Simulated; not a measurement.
A crystal relaxed with r2SCAN in a plane-wave code has space group P2_1/m (No. 11) and a = 5.434 Å, b = 3.457 Å, c = 7.538 Å, β = 102.0°.

```
atom  site       x       y       z
  Xx    2e  0.2635  0.2500  0.0875
   O    2e  0.4355  0.2500  0.8663
   O    2e  0.0783  0.7500  0.1162
  Sn    2e  0.2691  0.2500  0.5901
   O    2e  0.4282  0.2500  0.3679
   O    2e  0.0835  0.7500  0.6208
```

With r2SCAN the valence top lies at D–B (0.48 of the way from D) and the conduction bottom at Γ, 3.35 eV higher; the smallest vertical gap, at Γ, is 3.37 eV. Least and direct gap differ so little that the kind isn't settled. With HSE06 the valence top lies at D–B (0.50 of the way from D) and the conduction bottom at Γ, 4.32 eV higher; the smallest vertical gap, at Γ, is 4.34 eV. With PBE the valence top lies at D–B (0.50 of the way from D) and the conduction bottom at Γ, 2.78 eV higher; the smallest vertical gap, at Γ, is 2.80 eV. Meshes: r2SCAN 6×8×4, HSE06 4×4×2, PBE 6×8×4. r2SCAN's ε∞ is a tensor with principal values 4.2, 4.5, 4.7.

Q: Which element is Xx?
A. Zr
B. Ti
C. Hf

A: C. Xx is Hf: a 12-atom cell of HfSnO4 built on tetragonal HfO2 (relaxed group P2_1/m) (it has left that coordination). Around Hf lie 7 O at 2.03–2.36 Å; around O lie 3 Hf at 2.07–2.36 Å and 1 Sn at 2.09 Å; around O lie 3 Hf at 2.03–2.15 Å; around Sn lie 7 O at 2.04–2.36 Å; around O lie 3 Sn at 2.04–2.36 Å and 1 Hf at 2.12 Å; around O lie 3 Sn at 2.04–2.22 Å.

Simulation only: spin-unpolarised, and no claim that this is the phase found in nature.

Spin-orbit coupling is left out, which matters wherever the heavy atoms make up the band edges.

Where an edge lies off the special points, it is a point of the mesh or the k point where a search put PBE's edge or least direct gap, reused for the other functionals, whose own edges may lie a little apart.

The meshes of the hybrids are coarse, so their gaps aren't converged to the digits shown.

For a response run the program warns that the ground state's bands aren't all converged, so ε∞ carries an extra error.

Timing: 7 timed runs behind this (inputs of 12 atoms) took 16 s to 4.7 min of wall time each (median 86 s), on one NVIDIA H100 GPU, with 2 threads of AMD EPYC 7R13 (Zen 3). Among them: PBE band structure, 16 s; r2SCAN single point, 27 s; r2SCAN relaxation, 37 s; HSE06 single point, 86 s; PBE relaxation, 4.7 min. Each time covers all that its run computed. The hosts were shared, and the program was a development build.
